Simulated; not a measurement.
Level of theory: DFT PBE, scalar-relativistic, plane waves, PAW. Cutoff 420 eV, Γ-centred meshes of about 0.25 Å⁻¹ or finer for metals and 0.3 Å⁻¹ for insulators (2π included), Gaussian smearing. No spin polarisation.

Relaxed structures of BeSe2, with energies over the first row. Coordination counts Se atoms around Be (those within 1.25 times the shortest such distance or 1.15 times the sum of covalent radii).

```tsv
#	form	sites	V (Å³/atom)	coordination	ΔE (meV/atom)
1	P4/nmm	Be 2a; Se 2c, 2b	26.1	Be 4	0
2	Ibam	Be 4a; Se 8j	19.8	Be 4	30
```

A further structure, relaxed alike:

Space group Pa-3 (No. 205). a = 5.940 Å, b = 5.940 Å, c = 5.940 Å, α = 90.00°, β = 90.00°, γ = 90.00°
| atom | site | symmetry | x | y | z |
| --- | --- | --- | --- | --- | --- |
| Be | 4a | .-3. | 0.5000 | 0.0000 | 0.5000 |
| Se | 8c | .3. | 0.6164 | 0.8836 | 0.1164 |

Q: Place it among the others.

A: It is the highest, 128 meV/atom above row 1, with space group Pa-3 (No. 205) and 17.5 Å³/atom; it is of the pyrite type. Counting Se atoms around Be, this cell has Be 6 and row 1 has Be 4. This cell holds Se–Se pairs (shortest 2.39 Å); row 1 holds Se–Se nets (shortest 2.61 Å). Be has 6 Se at 2.48 Å; Se has 1 Se at 2.39 Å and 3 Be at 2.48 Å.

No dispersion correction is applied, so the spacing and binding between layers, chains or molecules are poorly described (P4/nmm, Ibam), and this can change margins and order among such cells. Row 1 has imaginary phonons (to 230i cm⁻¹), so it is a saddle point at this level. With atoms moved at random, row 2 came back. The further cell had no clear such test and can be a saddle point.

Wall times, where recorded: PBE cell relaxation (3 runs, 6 to 12 atoms), 34 s to 2.1 min each on one thread; PBE phonon run, 6.7 min on 3 threads. They ran on AMD EPYC 7R43 (Zen 3). Launch command of the longest: `dft run input.yaml --threads 3 --pin off --max-ram 7680MiB --backend cpu --events-out ev --progress --plain --runs-dir out`. This isn't a like-for-like benchmark. The hosts were shared with other jobs. The program was a development build.
